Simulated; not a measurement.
# YbSbC: input and output

The input, for the program (plane waves, PAW):

```yaml
crystal:
  lattice:
    - [4.15, -0.119391, 0.045689]
    - [-2.178395, 3.704008, 0.033595]
    - [0.076148, 0.108617, 7.436625]
  atoms:
    - { symbol: C, position: [0.327252, 0.654919, 0.047855] }
    - { symbol: C, position: [0.663425, 0.318818, 0.538847] }
    - { symbol: Yb, position: [0.999815, 0.982131, 0.244438] }
    - { symbol: Yb, position: [0.000933, 0.007019, 0.741633] }
    - { symbol: Sb, position: [0.33186, 0.675684, 0.473654] }
    - { symbol: Sb, position: [0.674612, 0.346978, 0.983506] }
kpoints:
  mp_grid: { grid: [5, 5, 3], shift: [0.5, 0.5, 0.5] }
magnetization:
  spin_polarized: true
scf:
  occupations: { method: fermi_dirac, width: 0.0378 }
  lower_state_search: "off"
  max_iter: 200
hamiltonian:
  pseudopotentials: { kind: paw }
  xc: pbe
  hubbard:
    projectors: all-electron-ortho-atomic
    sites: [{ species: Yb, l: f, u_eff: 5.85 }]
basis:
  ecutwfc: 420
  fft_grid_basis: typed
output:
  forces: true
  stress: true
  eigenvalues: true
  populations: true
  elf: true
  write_potential: true
  volumetric_format: npy
  dos:
    e_range: [-12, 8]
    de: 0.05
    projected: { site_lists: { C: [C], Sb: [Sb], Yb: [Yb] } }
checkpoint:
  read: saved_state
```

The run starts from an earlier solution of this cell. The state carries no moments; the state need not be the lowest.

Excerpt of what it printed:

```
Magnetization: 0.0000 μB (43.0000 up, 43.0000 down)
Absolute magnetization: 0.0000 μB (∫|ρ↑−ρ↓|)
Spin contamination: 0.0000 ħ² per cell (⟨S²⟩ above its minimum at these occupations)
Per-site moments (μB) at R_I (Å): [(0.0, 0.9749), (0.0, 0.9837), (0.0, 1.1635), (0.0, 1.1286), (0.0, 0.9837), (0.0, 0.9749)]
Free energy (F): -41055.6094 eV
Harris-Foulkes:  -41055.6094 eV  (|F-HF|=5.61e-8)
Internal energy: -41055.6003 eV  (E = F + TS)
E sigma→0 (E₀):  -41055.6048 eV
Entropy (-TS):   -0.0091 eV (-1.511 meV/atom)
Fermi energy:    13.8146 eV
--- Per-component energies (eV) ---
  E_band       = -40.4035
  E_kinetic    = 1294.6678
  E_local      = -14613.2723  (includes V_loc(G=0)·N_el)
  E_nonlocal   = 1895.7838
  E_hartree    = 6482.9675
  E_xc         = -700.8567
  E_vxc        = -720.2749  (∫ρ·V_xc dr)
  E_hubbard    = 0.5867  (on-site DFT+U / exact-exchange correction)
  E_vhub       = -80.1348  (the Hubbard potential's part of the band-sum identity)
  E_paw        = -24065.0354  (= ΣΔE_a)
  E_vpaw       = -783.1294  (= ΣTr[D̂ρ^β])
  E_aug_tail   = 0.0000  (compensation charges beyond the density's cutoff)
  E_ewald      = -11350.4417
  E_smearing   = -0.0091  (= −TS)
--- Forces (eV/Å), atoms counted from 1 ---
  atom   1  C      0.0972    -0.1308    -0.6949
  atom   2  C      0.1068     0.2041    -0.6114
  atom   3  Yb    -0.1418     0.4172    -0.7358
  atom   4  Yb    -0.0056     0.1866    -0.6026
  atom   5  Sb    -0.3959    -0.6222     1.6707
  atom   6  Sb     0.3393    -0.0549     0.9740
--- Stress (GPa, compression-positive) ---
        2.2822      -1.1799      -0.7758
       -1.1799       0.1234      -1.8101
       -0.7758      -1.8101      14.4718
  P = ⅓ Tr σ = 5.6258 GPa (56.258 kbar)
--- Löwdin populations: 6 sites ---
  site symbol       q [e]    m [muB]
     0      C      4.5733     0.0000
     1      C      4.5784     0.0000
     2     Yb     24.2410     0.0000
     3     Yb     24.1834     0.0000
     4     Sb     14.1189     0.0000
     5     Sb     14.1382     0.0000
  spilling = 0.0019 (of n_electrons = 86.0000)
```

Total energies depend on the potentials used, so only differences within one code and one set of settings carry meaning.

Origin: a cell with some sites substituted, so it need not be a known compound. Caveats: the input typed no starting moments; the k mesh is coarse if the cell is a metal; atoms or cell far from equilibrium.

Run time: the run behind this (6 atoms in its input) took 21 s (wall time) on one thread (processor not recorded). The program was a development build.
